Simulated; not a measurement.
# Trial structures of Tl3BiO3

Tl3BiO3 was placed in 3 structures, borrowed from other compounds or built from prototypes, and relaxed with PBEsol and then r2SCAN+rVV10 in a PAW code, symmetry kept. Energies are static, from a final single point; gaps are the least over its mesh and special points. Simulated, non-magnetic, generated structures, which need not be known phases.

| start | ends in | volume (Å³/atom) | energy, r2SCAN+rVV10 (meV/atom) | gap, r2SCAN+rVV10 (eV) | shaken (PBEsol) |
| --- | --- | --- | --- | --- | --- |
| Zn3PBr3 type (No. 6) | Pm | 22.97 | 48 | 0.82 | falls 95 meV |
| Tl3SbS3 type (No. 160) | R3m | 20.62 | 0 | 1.60 | falls 39 meV |
| Ca3PCl3 type (No. 221) | Pm-3m | 22.74 | 1365 | metal | falls 1253 meV |

Energies count from the lowest cell; the last column tells what a randomly displaced small cell does when relaxed without symmetry, which tests only the distortions that fit it.

Of the symmetric cells the lowest is the one started from Tl3SbS3 type (No. 160), which ends in R3m (No. 160), 48 meV an atom below the next (Zn3PBr3 type (No. 6)). With PBEsol alone and the shaken cells counted, the lowest of the cells computed is the shaken one from Tl3SbS3 type (No. 160) (Cm), about 39 meV an atom below the lowest symmetric cell, that from Tl3SbS3 type (No. 160). Other structures, not tried here, could lie lower.

The cells shaken are PBEsol's, whose volumes can differ from those tabled by ten per cent. The falls are PBEsol's, in meV an atom on the shaken cell's own mesh; a cell that falls isn't a minimum, and its place in the table may change once it distorts.

The cells in order of energy (the first three):
- Tl3SbS3 type (No. 160): R3m, 20.62 Å³ an atom. Around Tl lie 3 O at 2.50–2.63 Å; around Bi lie 3 O at 2.10 Å; around O lie 1 Bi at 2.10 Å and 3 Tl at 2.50–2.63 Å.
- Zn3PBr3 type (No. 6): Pm, 22.97 Å³ an atom. Around Tl lie 2 O at 2.24–2.44 Å; around Tl lie 3 O at 2.34–2.53 Å; around Tl lie 3 O at 2.34–2.50 Å; around Bi lie 3 O at 2.00–2.16 Å; around O lie 5 Tl at 2.24–2.53 Å; around O lie 1 Bi at 2.00 Å and 2 Tl at 2.34 Å; around O lie 2 Bi at 2.16 Å and 1 Tl at 2.44 Å.
- Ca3PCl3 type (No. 221): Pm-3m, 22.74 Å³ an atom. Tl is surrounded by 2 Bi at 2.71 Å and 4 O at 2.71 Å; Bi is surrounded by 6 Tl at 2.71 Å; O is surrounded by 4 Tl at 2.71 Å.

The lowest symmetric cell:
```yaml
crystal:
  lattice:
    - [4.31895, 2.49355, 2.23376]
    - [-4.31895, 2.49355, 2.23376]
    - [0.00000, -4.98710, 2.23376]
  atoms:
    - { symbol: Tl, position: [0.58157, 0.58157, 0.18326] }
    - { symbol: Tl, position: [0.58157, 0.18326, 0.58157] }
    - { symbol: Tl, position: [0.18326, 0.58157, 0.58157] }
    - { symbol: Bi, position: [0.99040, 0.99040, 0.99040] }
    - { symbol: O, position: [0.58405, 0.93932, 0.93932] }
    - { symbol: O, position: [0.93932, 0.93932, 0.58405] }
    - { symbol: O, position: [0.93932, 0.58405, 0.93932] }
```

Spin-orbit coupling is left out; in compounds of Pb, Bi, Tl or Hg it can lower a gap by up to about 1 eV, split its edges or invert the bands.

Wall time of the runs with 7 atoms in the input: r2SCAN+rVV10 single point (3 runs), 7.2 to 34 s each; r2SCAN+rVV10 relaxation (3 runs), 16 s to 5.4 min each; PBEsol relaxation (6 runs), 8.4 s to 5 min each. They ran on 4 threads of Arm Neoverse V1 or Arm Neoverse V2. Launch command: `dft run input.yaml --threads 4 --pin off --max-ram 4608MiB --backend cpu --events-out ev --progress --plain --runs-dir out`. Each time covers all that its run computed. The hosts were shared, so the times are rough. The program was a development build.
